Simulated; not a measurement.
# ThI2 (fluorite): equation of state and elastic constants

One table from this session's results is given with a row withheld; the runs are named, their logs left out.

Program: an electronic-structure code. Level of theory: DFT PBEsol, scalar-relativistic, plane waves, PAW. These are calculated values, not measurements.

3 further runs of the same task are left out: 2 that didn't finish, 1 set aside as unsound or not needed.

## The system as given

The structure is cubic, space group Fm-3m (No. 225). Conventional cell: a = 7.490 Å, b = 7.490 Å, c = 7.490 Å, α = 90.00°, β = 90.00°, γ = 90.00°. Around Th (site symmetry m-3m) lie 8 I at 3.24 Å. I (site symmetry -43m) is surrounded by 4 Th at 3.24 Å.

Coordinates:

```
Th I
1.0
     0.00000    3.74499    3.74499
     3.74499    0.00000    3.74499
     3.74499    3.74499    0.00000
Th I
1 2
Cartesian
  0.0000 0.0000 0.0000
  1.8725 1.8725 1.8725
  5.6175 5.6175 5.6175
```

An earlier run at PBEsol left this cell at 35.015 Å³/atom and -0.02 GPa (8×8×8 mesh).

Volume factors to run: 0.980, 1.020, 0.960, 1.040.

Set-up of the first run:

The input, input.yaml:

```yaml
crystal:
  lattice:
    - [0.0, 3.7198532486, 3.7198532486]
    - [3.7198532486, 0.0, 3.7198532486]
    - [3.7198532486, 3.7198532486, 0.0]
  atoms:
    - { symbol: Th, position: [0.0, 0.0, 0.0] }
    - { symbol: I, position: [0.25, 0.25, 0.25] }
    - { symbol: I, position: [0.75, 0.75, 0.75] }
basis:
  ecutwfc: 420
  ecutrho_ratio: 4
kpoints:
  mp_grid: { grid: [8, 8, 8] }
hamiltonian:
  xc: pbesol
scf:
  occupations: { method: gaussian, width: 0.05 }
output:
  forces: true
  stress: true
  eigenvalues: true
```

Started as:

```console
$ dft run input.yaml --threads 4 --pin off --max-ram 4096MiB --backend cpu --events-out ev --progress --plain --runs-dir out
```

Among the steps run: Volume × 0.980; Scaling the volume by 1.020; At 0.960 of the relaxed volume; At 1.040 of the relaxed volume.

One table of the session follows, with a row left open; its other results are not shown here.

It belongs to the step «The fit». 

| volume (Å³/atom) | energy (meV/atom) | pressure (GPa) |
| --- | --- | --- |
| 33.615 | 9.88 | 2.35 |
| 34.315 | 2.36 | 1.10 |
| 35.015 | 0.00 | -0.02 |
| 35.716 | ? | ? |
| 36.416 | 8.64 | -1.89 |

Estimate the missing values for volume (Å³/atom) = 35.716.

Worked estimate for «energy (meV/atom)». A straight line through the neighbours (35.015, 0.00) and (36.416, 8.64) gives 0.00 + (8.64 − 0.00) × (35.716 − 35.015) / (36.416 − 35.015) = 4.32; a parabola fitted to 3 rows on both sides gives 2.10.

**Answer.** energy (meV/atom): 2.26; pressure (GPa): -1.01. In «energy (meV/atom)» the line misses by +2.06 and the parabola by -0.16.

Wall time of the runs with 3 atoms in the input, where recorded: PBEsol single point (5 runs), 3.1 to 14 s each; PBEsol elastic-constant run, 72 s. They ran on 4 threads of Arm Neoverse N1. The times give a sense of scale, and aren't a controlled comparison. The hosts were shared, so the times are rough. The program was a development build.
